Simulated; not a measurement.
Method: DFT PBE, scalar-relativistic, plane waves, PAW. Settings: cutoff 420 eV, Γ-centred meshes spaced at most about 0.3 Å⁻¹, and about 0.25 Å⁻¹ or finer for metals (2π included), Gaussian smearing. No spin polarisation.

Temperature and zero-point effects are left out.

Two relaxed structures of ZnB₄:

1.

```cif
data_structure
_symmetry_space_group_name_H-M 'I4/mmm'
_symmetry_Int_Tables_number 139
_cell_length_a 3.0593
_cell_length_b 3.0593
_cell_length_c 8.0539
_cell_angle_alpha 90.000
_cell_angle_beta 90.000
_cell_angle_gamma 90.000
_cell_volume 75.38
loop_
_atom_site_label
_atom_site_type_symbol
_atom_site_symmetry_multiplicity
_atom_site_Wyckoff_symbol
_atom_site_fract_x
_atom_site_fract_y
_atom_site_fract_z
_atom_site_occupancy
Zn1 Zn 2 a 0.00000 0.00000 0.00000 1
B1 B 4 e 0.00000 0.00000 0.38312 1
B2 B 4 d 0.00000 0.50000 0.25000 1
```

2.

```cif
data_structure
_symmetry_space_group_name_H-M 'C2/m'
_symmetry_Int_Tables_number 12
_cell_length_a 5.2049
_cell_length_b 3.5005
_cell_length_c 5.3121
_cell_angle_alpha 90.000
_cell_angle_beta 118.732
_cell_angle_gamma 90.000
_cell_volume 84.87
loop_
_atom_site_label
_atom_site_type_symbol
_atom_site_symmetry_multiplicity
_atom_site_Wyckoff_symbol
_atom_site_fract_x
_atom_site_fract_y
_atom_site_fract_z
_atom_site_occupancy
Zn1 Zn 2 a 0.00000 0.00000 0.00000 1
B1 B 4 i 0.65650 0.00000 0.30956 1
B2 B 4 h 0.50000 0.75004 0.50000 1
```

Task: Which form is favoured at zero pressure, and by what margin per atom?

Result: Cell 2 is lower, by 108 meV/atom. Cell 1 has space group I4/mmm (No. 139), 7.5 Å³/atom and no gap on its mesh; cell 2 has space group C2/m (No. 12), 8.5 Å³/atom and no gap. Counting B atoms around Zn (those within 1.25 times the shortest such distance or 1.15 times the sum of covalent radii; a plus sign parts nearer from farther groups), cell 1 has Zn 16 and cell 2 has Zn 4+8. Cell 1 holds B–B bonds in all directions (shortest 1.87 Å); cell 2 holds B–B nets (shortest 1.75 Å). The lower one is the more open, so pressure narrows the difference. Even the lower one lies +0.43 eV/atom against the reference forms of the elements (uncorrected), so neither is stable at this level. Both come from invented guesses.

Cells relaxed within their symmetry can be saddle points.
